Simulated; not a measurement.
Theory: DFT PBE, scalar-relativistic, plane waves, PAW. All cells share a 420 eV cutoff and Γ-centred k meshes spaced at most about 0.3 Å⁻¹ (about 0.25 or finer for metals, 2π included). No spin polarisation.

Each guess is relaxed in cell and atoms at zero pressure, on a coarse mesh first where it starts far from rest and then on a converged one. The steps can't lower the symmetry of the start, but it can rise. Energies are static (0 K, no zero-point motion).

Two unrelaxed guesses for BaTa3O2:

A.

Space group P-4m2 (No. 115). a = 3.548 Å, b = 3.548 Å, c = 7.777 Å, α = 90.00°, β = 90.00°, γ = 90.00°
```json
{"atom": "Ba", "site": "1a", "symmetry": "-4m2", "x": "0.0000", "y": "0.0000", "z": "0.0000"}
{"atom": "Ta", "site": "1b", "symmetry": "-4m2", "x": "0.5000", "y": "0.5000", "z": "0.0000"}
{"atom": "Ta", "site": "2g", "symmetry": "2mm.", "x": "0.0000", "y": "0.5000", "z": "0.3820"}
{"atom": "O", "site": "2g", "symmetry": "2mm.", "x": "0.0000", "y": "0.5000", "z": "0.7340"}
```

B.

Space group R-3m:H (No. 166). a = 5.620 Å, b = 5.620 Å, c = 12.925 Å, α = 90.00°, β = 90.00°, γ = 120.00°
```tsv
atom	site	symmetry	x	y	z
Ba	3a	-3m	0.0000	0.0000	0.0000
Ta	9d	.2/m	0.8333	0.1667	0.1667
O	6c	3m	0.3333	0.6667	0.2925
```

Question: Do they relax into the same structure? If not, which is lower?

Answer: No. B ends lower, by 105 meV/atom. A: P-4m2 at 16.3 Å³/atom → P-4m2 at 18.2 Å³/atom; B: R-3m at 19.6 Å³/atom → R-3m at 26.7 Å³/atom. Counting O atoms around Ba and Ta (those within 1.25 times the shortest such distance or 1.15 times the sum of covalent radii, 1.27 where that leaves under three; the shortest distance is added where it exceeds 1.18 times the sum of covalent radii; a slash parts the counts of unlike sites), the end of A has Ba 4, Ta 1/4 and the end of B has Ba 6 from 3.6 Å, Ta 2. End of A. Conventional cell: a = 4.601 Å, c = 5.171 Å. Ba has 4 O at 2.36 Å, 12 Ta at 3.25–3.56 Å and 4 Ba at 4.60 Å; Ta on a site of symmetry -4m2 is surrounded by 4 O at 2.36 Å, 4 Ba at 3.25 Å and 8 Ta at 3.37–3.56 Å; O has 1 Ta at 1.95 Å, 2 Ba at 2.36 Å and 2 Ta at 2.36 Å; 1 more site not described. End of B. Conventional cell: a = 5.375 Å, c = 19.240 Å. Around Ba lie 6 O at 3.56 Å and 6 Ta at 3.56 Å; around Ta lie 2 O at 2.13 Å, 4 Ta at 2.69 Å and 2 Ba at 3.56 Å; O has 3 Ta at 2.13 Å and 3 Ba at 3.56 Å.

Ends held by symmetry can be saddle points. Neither end is the lowest form computed: that has space group Cmmm (No. 65) and lies 245 meV/atom below the better end. Spin–orbit coupling, which can matter for Ta, is left out. In R-3m, P-4m2 an odd number of electrons in the primitive cell allows no gap without spin; a larger cell or a magnetic state could open one. A magnetic state wasn't ruled out in cells without spin, among them R-3m, P-4m2.

Some structure types and database cells were kept out of the candidates from the start, so a known form may be missing.
